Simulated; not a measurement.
**Calculated ⁷³Ge NMR of the central transition for Ge₃N₄ under strain**

Cell: a COD entry, relaxed with PBE at fixed cell and then changed (z compressed by 3 %, ions relaxed).

```
Ge N
1.0
    -3.43260    3.43260    3.32962
     3.43260   -3.43260    3.32962
     3.43260    3.43260   -3.32962
Ge N
6 8
Direct
  0.25000 0.12267 0.87267
  0.87733 0.25000 0.12733
  0.75000 0.37733 0.62733
  0.62267 0.75000 0.37267
  0.12500 0.87500 0.25000
  0.37500 0.62500 0.75000
  0.54595 0.54490 0.54720
  0.45510 0.50230 0.00104
  0.49770 0.99875 0.95280
  0.00125 0.45405 0.49896
  0.95405 0.50125 0.99896
  0.04490 0.04595 0.04720
  0.00230 0.95510 0.50104
  0.49875 0.99770 0.45280
```

Atoms are numbered from 1 in the order listed; like atoms form one site, named after its first atom.

Computed with an electronic-structure code: DFT, PBE, plane waves and PAW, scalar-relativistic, 420 eV cutoff, Γ-centred 6×6×6 k-points, Fermi–Dirac smearing 0.02 eV.

⁷³Ge has I = 9/2 and Q = -196.0 mb (Pyykkö 2018); at 16.4 T its Larmor frequency is ν₀ = 24.4 MHz. Only the quadrupole interaction is simulated: positions count from each site's isotropic chemical shift, and J coupling is left out, as are shift anisotropy and dipolar coupling, which fast spinning averages.

Problem. What does the ⁷³Ge spectrum (fast magic-angle spinning) show for each site?

Solution. 

| site | first shell | C_Q (MHz) | η | P_Q (MHz) | δ_QIS (ppm) | breadth (kHz) |
| --- | --- | --- | --- | --- | --- | --- |
| Ge1 | 4 N at 1.85 Å | -2.06 | 0.20 | 2.07 | -9.96 | 0.550 |
| Ge5 | 4 N at 1.85 Å | -10.3 | 0.00 | 10.3 | -245 | 12.8 |

δ_QIS = −(ν_Q²/30ν₀²)[I(I+1) − 3/4](1 + η²/3) × 10⁶ ppm with ν_Q = 3|C_Q|/[2I(2I−1)]; it falls as 1/B₀² in ppm, and the breadth as 1/B₀ in kHz.

An axis of threefold or higher order runs through Ge5, so V_zz lies along it and η is zero.

At this changed cell the PBE pressure is 7 GPa.

The relaxation (4 steps) took 34 s of wall time (2.2 min of CPU time) and 0.82 GiB at its peak, on 4 threads of Arm Neoverse V1 (aarch64; 8 cores open to the job, memory cap 8.0 GiB, no GPU), a shared host with a load of 0.6 a core.
